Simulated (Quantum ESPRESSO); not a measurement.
A run of Quantum ESPRESSO 7.5:

File pw.in:

```
&CONTROL
  calculation = 'scf'
  prefix = 'pwscf'
  outdir = './tmp'
  pseudo_dir = './pseudo'
  tprnfor = .true.
  tstress = .true.
  disk_io = 'low'
/
&SYSTEM
  ibrav = 0
  nat = 2
  ntyp = 2
  ecutwfc = 56
  nbnd = 10
  occupations = 'smearing'
  smearing = 'fd'
  degauss = 0.00367493
/
&ELECTRONS
  conv_thr = 4d-10
  electron_maxstep = 120
  mixing_beta = 0.5
/
ATOMIC_SPECIES
Al    26.9815 Al.upf
Cl    35.4500 Cl.upf
CELL_PARAMETERS angstrom
   0.0000000000    2.8486347600    2.8486347600
   2.8486347600    0.0000000000    2.8486347600
   2.8486347600    2.8486347600    0.0000000000
ATOMIC_POSITIONS crystal
Al     0.5000000000    0.5000000000    0.5000000000
Cl     0.0000000000    0.0000000000    0.0000000000
K_POINTS automatic
6 6 6 1 1 1
```

File relax.in:

```
&CONTROL
  calculation = 'vc-relax'
  prefix = 'pwscf'
  outdir = './tmp'
  pseudo_dir = './pseudo'
  tprnfor = .true.
  tstress = .true.
  disk_io = 'low'
  nstep = 40
  forc_conv_thr = 0.0001
  etot_conv_thr = 1d-06
/
&SYSTEM
  ibrav = 0
  nat = 2
  ntyp = 2
  ecutwfc = 56
  nbnd = 10
  occupations = 'smearing'
  smearing = 'fd'
  degauss = 0.00367493
/
&ELECTRONS
  conv_thr = 4d-10
  electron_maxstep = 120
  mixing_beta = 0.5
/
&IONS
  ion_dynamics = 'bfgs'
/
&CELL
  cell_dynamics = 'bfgs'
  press = 0
  press_conv_thr = 0.2
/
ATOMIC_SPECIES
Al    26.9815 Al.upf
Cl    35.4500 Cl.upf
CELL_PARAMETERS angstrom
   0.0000000000    2.8486347600    2.8486347600
   2.8486347600    0.0000000000    2.8486347600
   2.8486347600    2.8486347600    0.0000000000
ATOMIC_POSITIONS crystal
Al     0.5000000000    0.5000000000    0.5000000000
Cl     0.0000000000    0.0000000000    0.0000000000
K_POINTS automatic
6 6 6 1 1 1
```

Contents of gamma.in:

```
&CONTROL
  calculation = 'bands'
  prefix = 'pwscf'
  outdir = './tmp'
  pseudo_dir = './pseudo'
  disk_io = 'low'
  verbosity = 'high'
/
&SYSTEM
  ibrav = 0
  nat = 2
  ntyp = 2
  ecutwfc = 56
  nbnd = 10
  occupations = 'smearing'
  smearing = 'fd'
  degauss = 0.00367493
/
&ELECTRONS
  conv_thr = 1d-08
  electron_maxstep = 120
  mixing_beta = 0.5
  diago_full_acc = .true.
  startingwfc = 'random'
/
ATOMIC_SPECIES
Al    26.9815 Al.upf
Cl    35.4500 Cl.upf
CELL_PARAMETERS angstrom
   0.0000000000    2.9216475237    2.9216475237
   2.9216475237    0.0000000000    2.9216475237
   2.9216475237    2.9216475237    0.0000000000
ATOMIC_POSITIONS crystal
Al     0.5000000000    0.5000000000    0.5000000000
Cl     0.0000000000    0.0000000000    0.0000000000
K_POINTS crystal
1
0.0 0.0 0.0 1
```

File scf2.in:

```
&CONTROL
  calculation = 'scf'
  prefix = 'pwscf'
  outdir = './tmp'
  pseudo_dir = './pseudo'
  tprnfor = .true.
  tstress = .true.
  disk_io = 'low'
/
&SYSTEM
  ibrav = 0
  nat = 2
  ntyp = 2
  ecutwfc = 56
  nbnd = 10
  occupations = 'fixed'
/
&ELECTRONS
  conv_thr = 1d-13
  electron_maxstep = 120
  mixing_beta = 0.5
  startingpot = 'file'
/
ATOMIC_SPECIES
Al    26.9815 Al.upf
Cl    35.4500 Cl.upf
CELL_PARAMETERS angstrom
   0.0000000000    2.9216475237    2.9216475237
   2.9216475237    0.0000000000    2.9216475237
   2.9216475237    2.9216475237    0.0000000000
ATOMIC_POSITIONS crystal
Al     0.5000000000    0.5000000000    0.5000000000
Cl     0.0000000000    0.0000000000    0.0000000000
K_POINTS automatic
6 6 6 1 1 1
```

File ph.in:

```
raman of AlCl
&INPUTPH
  prefix = 'pwscf'
  outdir = './tmp'
  tr2_ph = 1d-18
  fildyn = 'dyn'
  niter_ph = 90
  alpha_mix(1) = 0.7
  epsil = .true.
/
0.0000000000 0.0000000000 0.0000000000
```

File dynmat.in:

```
&INPUT
  fildyn = 'dyn'
  asr = 'crystal'
  lperm = .true.
  filout = 'dynmat.disp'
  fileig = 'dynmat.eig'
/
```

The input dynmat_lo.in:

```
&INPUT
  fildyn = 'dyn'
  asr = 'crystal'
  filout = 'dynmat_lo.disp'
  fileig = 'dynmat_lo.eig'
  q(1) = 0
  q(2) = 0
  q(3) = 1
/
```

The input scf_1x+.in:

```
&CONTROL
  calculation = 'scf'
  prefix = 'pwscf'
  outdir = './tmp'
  pseudo_dir = './pseudo'
  tprnfor = .true.
  disk_io = 'low'
/
&SYSTEM
  ibrav = 0
  nat = 2
  ntyp = 2
  ecutwfc = 56
  nbnd = 10
  occupations = 'fixed'
/
&ELECTRONS
  conv_thr = 1d-12
  electron_maxstep = 120
  mixing_beta = 0.5
/
ATOMIC_SPECIES
Al    26.9815 Al.upf
Cl    35.4500 Cl.upf
CELL_PARAMETERS angstrom
   0.0000000000    2.9216475237    2.9216475237
   2.9216475237    0.0000000000    2.9216475237
   2.9216475237    2.9216475237    0.0000000000
ATOMIC_POSITIONS crystal
Al     0.4974329552    0.5025670448    0.5025670448
Cl     0.0000000000    0.0000000000    0.0000000000
K_POINTS automatic
6 6 6 1 1 1
```

File eps_1x+.in:

```
dielectric tensor, atom 1 moved
&INPUTPH
  prefix = 'pwscf'
  outdir = './tmp'
  tr2_ph = 1d-16
  epsil = .true.
  trans = .false.
  zeu = .false.
/
0.0 0.0 0.0
```

scf_1x-.in

```
&CONTROL
  calculation = 'scf'
  prefix = 'pwscf'
  outdir = './tmp'
  pseudo_dir = './pseudo'
  tprnfor = .true.
  disk_io = 'low'
/
&SYSTEM
  ibrav = 0
  nat = 2
  ntyp = 2
  ecutwfc = 56
  nbnd = 10
  occupations = 'fixed'
/
&ELECTRONS
  conv_thr = 1d-12
  electron_maxstep = 120
  mixing_beta = 0.5
/
ATOMIC_SPECIES
Al    26.9815 Al.upf
Cl    35.4500 Cl.upf
CELL_PARAMETERS angstrom
   0.0000000000    2.9216475237    2.9216475237
   2.9216475237    0.0000000000    2.9216475237
   2.9216475237    2.9216475237    0.0000000000
ATOMIC_POSITIONS crystal
Al     0.5025670448    0.4974329552    0.4974329552
Cl     0.0000000000    0.0000000000    0.0000000000
K_POINTS automatic
6 6 6 1 1 1
```

eps_1x-.in

```
dielectric tensor, atom 1 moved
&INPUTPH
  prefix = 'pwscf'
  outdir = './tmp'
  tr2_ph = 1d-16
  epsil = .true.
  trans = .false.
  zeu = .false.
/
0.0 0.0 0.0
```

Potentials or basis: PseudoDojo 0.4.1 SR LDA stringent.

The run is started by

```sh
$ OMP_NUM_THREADS=1 pw.x -in pw.in > pw.out
$ OMP_NUM_THREADS=1 pw.x -in relax.in > relax.out
$ OMP_NUM_THREADS=1 pw.x -in gamma.in > gamma.out
$ OMP_NUM_THREADS=1 pw.x -in scf2.in > scf2.out
$ OMP_NUM_THREADS=1 ph.x -in ph.in > ph.out
$ OMP_NUM_THREADS=1 dynmat.x -in dynmat.in > dynmat.out
$ OMP_NUM_THREADS=1 dynmat.x -in dynmat_lo.in > dynmat_lo.out
$ OMP_NUM_THREADS=1 pw.x -in scf_1x+.in > scf_1x+.out
$ OMP_NUM_THREADS=1 ph.x -in eps_1x+.in > eps_1x+.out
$ OMP_NUM_THREADS=1 pw.x -in scf_1x-.in > scf_1x-.out
$ OMP_NUM_THREADS=1 ph.x -in eps_1x-.in > eps_1x-.out
$ OMP_NUM_THREADS=1 pw.x -in scf_1y+.in > scf_1y+.out
$ OMP_NUM_THREADS=1 ph.x -in eps_1y+.in > eps_1y+.out
$ OMP_NUM_THREADS=1 pw.x -in scf_1y-.in > scf_1y-.out
$ OMP_NUM_THREADS=1 ph.x -in eps_1y-.in > eps_1y-.out
$ OMP_NUM_THREADS=1 pw.x -in scf_1z+.in > scf_1z+.out
$ OMP_NUM_THREADS=1 ph.x -in eps_1z+.in > eps_1z+.out
$ OMP_NUM_THREADS=1 pw.x -in scf_1z-.in > scf_1z-.out
$ OMP_NUM_THREADS=1 ph.x -in eps_1z-.in > eps_1z-.out
```

Hardware: 1 thread of AMD EPYC 7R13 Processor (Zen 3), with other jobs on the host.

**Question.** How long does it take, and how much memory?

**Answer.** It took 12 min on 1 thread of AMD EPYC 7R13 Processor (Zen 3) (shared host), peak memory 0.07 GiB. Counts: scf iterations 88, k pools 1, bands 10, ion steps 7, k points 28, g dense 17573.
